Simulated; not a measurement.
## YbGe$_{2}$Ru$_{2}$, a cell with a point defect

```yaml
crystal:
  lattice:
    - [-2.06555, 6.54134, 4.90242]
    - [4.01073, -0.12613, 0.11107]
    - [1.81329, 2.09598, -4.90193]
  atoms:
    - { symbol: Ge, position: [0.17752, 0.37528, 0.40699] }
    - { symbol: Ru, position: [0.70329, 0.39103, 0.92048] }
    - { symbol: Ge, position: [0.33010, 0.66451, 0.03680] }
    - { symbol: Ge, position: [0.80418, 0.62924, 0.48418] }
    - { symbol: Ge, position: [0.40754, 0.23088, 0.87620] }
    - { symbol: Ru, position: [0.90485, 0.24258, 0.35400] }
    - { symbol: Ru, position: [0.13858, 0.70009, 0.62227] }
    - { symbol: Ru, position: [0.65368, 0.81271, 0.08394] }
    - { symbol: Yb, position: [0.02609, 0.99671, 0.01255] }
    - { symbol: Yb, position: [0.51582, 0.97113, 0.50817] }
```

Method: PBE, collinear spin; PAW, plane waves to 420 eV, 3×5×4 (shifted by 0, 0, 0.5 steps) mesh, methfessel-paxton occupations (width 0.0824 eV), atoms fixed.

The state carries no moments; the state need not be the lowest.

**Question.** Which atom feels the largest force, and which way?

**Answer.** The largest is on Ge1: 5.92 eV/Å, components (-3.20, 3.49, 3.54). It makes 138° with the line to a nearest neighbour, Ru7 at 2.15 Å, pointing away from it.

**Question.** Give the Bader charges.

**Answer.** Bader charges in e: Yb +1.37, Ge -0.36 to -0.03, Ru -0.66 to -0.44. In the mean Yb gives up most and Ru takes most.

**Question.** Is there a gap?

**Answer.** It is a metal, with about 17 states/eV a cell as the mean within 0.25 eV of the Fermi level, mostly Yb f (57 %) and Ru d (28 %).

**Question.** What does the stress say?

**Answer.** The pressure is 20.8 GPa (compression positive), so with the atoms held at these fractions the cell would first expand; the forces are large, so a full relaxation may end otherwise. The principal stresses 15.1, 17.6, 29.7 GPa differ, so its shape would change too.

**Question.** Is it stable against the elements?

**Answer.** 0.12 eV an atom against the elements' usual phases (free molecules for gases, crystals otherwise, with no correction for O₂ or N₂), so at this geometry it isn't bound against them. Relaxing would lower it.

**Question.** Describe some of the short contacts.

**Answer.** Ge–Ru at 2.15 Å: least valence density 0.84 e/Å³ and ELF 0.42 there. Ge–Ge at 2.20 Å: least valence density 0.64 e/Å³ and ELF 0.55 there. Ru–Ru at 2.22 Å: least valence density 0.97 e/Å³ and ELF 0.33 there. These are pseudo-fields; inside the PAW spheres they differ from the all-electron ones.

Origin: a cell with a point defect, so it need not be a known compound. Caveats: the k mesh is coarse if the cell is a metal; atoms or cell far from equilibrium; f levels without a U or exact exchange are poorly placed.

Cost: the run behind this (10 atoms in its input) took 3.6 min of wall time on 2 threads (processor not recorded). The program was a development build.
